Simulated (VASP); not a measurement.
# VASP inputs for MgTe (strained zincblende)

INCAR

```
EDIFF = 1E-7
GGA = PE
PREC = Accurate
NELM = 120
NBANDS = 11
LREAL = .FALSE.
ISIF = 2
NSW = 0
LWAVE = .FALSE.
SIGMA = 0.02
ISMEAR = -1
LASPH = .TRUE.
IBRION = -1
LCHARG = .FALSE.
ENCUT = 520
```

KPOINTS

```
KPOINTS created by Atomic Simulation Environment
0
Gamma
8 8 8
0 0 0
```

KPOINTS_OPT

```
special points
6
Reciprocal
0.0000000000 0.0000000000 0.0000000000 1
-0.5000000000 -0.5000000000 0.0000000000 1
-0.3750000000 -0.3750000000 0.2500000000 1
-0.3750000000 0.0000000000 0.3750000000 1
0.0000000000 0.0000000000 0.5000000000 1
-0.5000000000 -0.2500000000 0.2500000000 1
```

POSCAR

```
Mg Te
 1.0000000000000000
     0.0382353477000000    3.2390157776000001    3.2390157776000001
     3.2390157776000001    0.0382353477000000    3.2390157776000001
     3.2390157776000001    3.2390157776000001    0.0382353477000000
 Mg  Te
   1   1
Cartesian
  0.0072194403568194  0.0072194403568194  0.0072194403568194
  1.6218472853681809  1.6218472853681809  1.6218472853681809
```

VASP ran with the recommended PBE PAW datasets (8 valence electrons in the cell).

Problem. What does this run give?

Solution. gap between bands v and c 2.42 eV; least direct gap 2.42 eV; pressure 1.1 GPa.

Band v is the last that the valence electrons fill when counted band by band, and c is the next. Levels in eV from the top of v:

```tsv
point	v−1	v	c	c+1
Γ	0.00	0.00	2.42	5.32
X	-1.28	-1.18	2.78	3.50
K	-1.99	-1.05	3.36	5.28
L	-0.51	-0.45	3.17	5.42
W	-1.94	-1.51	4.53	5.62
```

Cost: the PBE single point behind this (2 atoms in its input) needed 46 s on one MPI rank of Intel Xeon Platinum 8488C. Command: `mpirun -np 1 vasp_std`. The host was shared, so the time is rough.
